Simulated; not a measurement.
Zincblende GaSb, relaxed with r2SCAN in a PAW code. The symmetry is F-43m (No. 216, cubic); a = 6.132 Å in the conventional setting, 28.82 Å³ an atom. Ga has 4 Sb at 2.66 Å; Sb has 4 Ga at 2.66 Å.

The axes x, y and z are those of this cell:
```xyz
2
Lattice="0.0000 3.0659 3.0659 3.0659 0.0000 3.0659 3.0659 3.0659 0.0000" Properties=species:S:1:pos:R:3 pbc="T T T"
Ga    0.0000    0.0000    0.0000
Sb    1.5329    1.5329    1.5329
```

Unstrained: The r2SCAN gap is direct at Γ: 0.414 eV. With HSE06 the gap is 0.772 eV and direct, at Γ. Meshes: r2SCAN 8×8×8, HSE06 6×6×6. Strains are changes of length per length. After each strain the atoms were relaxed again with r2SCAN within the symmetry that the strain leaves, so tilts or polar shifts that break it weren't tested; points keep the names that they have in the unstrained zone. The values are computed, spin-unpolarised, and not measurements.

(1) One strain changed the r2SCAN stress by xx -0.39, yy -0.39, zz -0.95 GPa (compression positive) and the gap by -0.106 eV (r2SCAN), -0.114 eV (HSE06). Which kind of strain was it, and roughly how large?

(2) Estimate what uniaxial -1.23 % along x, other directions held does to the gap.

(3) One strain changed the r2SCAN stress by xx +0.48, yy +0.48, zz +0.48, xy -0.26, xz -0.26, yz -0.26 GPa (compression positive) and the gap by +0.042 eV (r2SCAN), +0.046 eV (HSE06). Which kind of strain was it, and roughly how large?

## Answers

(1) Uniaxial +1.11 % along z, other directions held. The pattern of the stress gives the kind; the size needs the stiffness, so it is an estimate.

(2) r2SCAN: the gap goes from 0.414 to 0.457 eV (+0.043 eV); with r2SCAN the top three valence levels at Γ, degenerate before, become 1+2 from the top over 75 meV. HSE06: the gap goes from 0.772 to 0.821 eV (+0.049 eV). The r2SCAN energy rises by 1.2 meV an atom.

(3) Epitaxial -0.58 % in the plane normal to [111], free normal strain +0.29 %. The pattern of the stress gives the kind; the size needs the stiffness, so it is an estimate.

Spin-orbit coupling is left out, which matters wherever the heavy atoms make up the band edges.

The meshes of the hybrids are coarse, so their gaps aren't converged to the digits shown.

The splittings at Γ are without spin-orbit coupling, which regroups them where it is of like size or larger.

Wall time of the runs with 2 atoms in the input: r2SCAN single point (4 runs), 2.6 to 5 s each; HSE06 single point (4 runs), 38 to 59 s each. They ran on 4 threads of Arm Neoverse V2 or Intel Xeon Platinum 8488C (Sapphire Rapids). Launch command of the longest: `dft run input.yaml --threads 4 --pin off --max-ram 3686MiB --backend cpu --events-out ev --progress --plain --runs-dir out`. Each time covers all that its run computed. The hosts were shared, so the times are rough. The program was a development build.
